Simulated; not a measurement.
## 5 guesses for Al2NF3 and where they end

The calculation used DFT PBE, scalar-relativistic, plane waves, PAW. All cells share a 420 eV cutoff and Γ-centred k meshes spaced at most about 0.3 Å⁻¹ (about 0.25 or finer for metals, 2π included). Collinear spin in cells that started with moments and kept them past the coarse steps, no spin elsewhere.

Each guess was relaxed in cell and atoms at zero pressure, within the symmetry of its start. Temperature and zero-point effects are left out. Coordination counts F or N atoms around Al (for each partner element, those within 1.25 times its shortest distance or 1.15 times the sum of covalent radii, where it is the nearest in units of that sum or under 1.3; the shortest distance is added where it exceeds 1.18 times the sum of covalent radii; a slash parts the counts of unlike sites).

```
guess      made from  start group  V start (Å³/atom)  end group  V end (Å³/atom)  coordination at the end  gap on mesh (eV)  largest moment (μB)  E over the lowest end (meV/atom)
    1   CsAu3S2 type        P-3m1               14.3          ?                ?                        ?                 ?                    ?                                 ?
    2  LaGa3Pd2 type       P6/mmm               12.0     P6/mmm             10.5          Al 6 from 2.1 Å                 0                  0.9                              1022
    3   NaFe2O3 type        P-3m1               11.3      P-3m1              9.2                     Al 6              2.60                    -                                 0
    4  CeGa2Cu3 type         Cmmm               11.6       Cmmm             12.1          Al 6 from 2.2 Å                 0                  1.8                              1378
    5  Tm2Ga3Cu type         P3m1               12.4       P3m1             13.4                   Al 3/6                 0                  0.5                               333
```

Guess 1 as it starts:

```cif
data_structure
_symmetry_space_group_name_H-M 'P 1'
_symmetry_Int_Tables_number 1
_cell_length_a 4.9483
_cell_length_b 4.9483
_cell_length_c 4.0565
_cell_angle_alpha 90.000
_cell_angle_beta 90.000
_cell_angle_gamma 120.000
_cell_volume 86.02
loop_
_atom_site_label
_atom_site_type_symbol
_atom_site_fract_x
_atom_site_fract_y
_atom_site_fract_z
_atom_site_occupancy
Al1 Al 0.33333 0.66667 0.72354 1
Al2 Al 0.66667 0.33333 0.27646 1
N1 N 0.00000 0.00000 0.50000 1
F1 F 0.00000 0.50000 0.00000 1
F2 F 0.50000 0.00000 0.00000 1
F3 F 0.50000 0.50000 0.00000 1
```

**Question.** Fill in the missing row: what does this guess relax into, and where does it rank?

**Answer.** It ends in space group P-3m1 (No. 164), with a = 4.583 Å, c = 4.316 Å, 13.1 Å³/atom and no gap, with moments up to 0.8 μB. It lies 0.65 eV/atom over the lowest end, above guess 5 and below guess 2. Counting F or N atoms around Al, this end has Al 3 and the lowest (guess 3) has Al 6.

```
CELL_PARAMETERS angstrom
4.58339 0.00000 0.00000
-2.29170 3.96933 0.00000
0.00000 0.00000 4.31581
ATOMIC_POSITIONS crystal
Al 0.33333 0.66667 0.72628
Al 0.66667 0.33333 0.27372
N 0.00000 0.00000 0.50000
F 0.00000 0.50000 0.00000
F 0.50000 0.00000 0.00000
F 0.50000 0.50000 0.00000
```

Formation energies are uncorrected and refer to the elements' standard structures at the same level (F₂, N₂ as molecules).

**Question.** Is the lowest end bound against the elements?

**Answer.** Yes: its formation energy is −1.904 eV/atom. Whether it is stable depends on the other phases of the system, which aren't compared here.

No dispersion correction is applied, so the spacing and binding between layers, chains or molecules are poorly described (P-3m1 at 9.2 Å³/atom, P3m1, P-3m1 at 13.1 Å³/atom), and this can change margins and order among such cells. Kohn–Sham gaps at this level usually fall short of measured ones. A magnetic state wasn't ruled out in cells without spin, among them P-3m1 at 9.2 Å³/atom. Another magnetic order may lie lower. Cells relaxed within their symmetry can be saddle points. A lower structure may well exist outside this small set. Some types were kept out of the candidates beforehand, so the set may lack a known form.

Timing: 5 of the runs behind this (PBE cell relaxation; inputs of 6 atoms) took 24 s to 9.4 min of wall time each (median 7 min), on one thread of Intel Xeon at 2.5 GHz (Skylake/Cascade Lake). Launch command: `dft run input.yaml --threads 1 --pin off --max-ram 2560MiB --backend cpu --events-out ev --progress --plain --runs-dir out`. The hosts were shared with other jobs. The program was a development build.
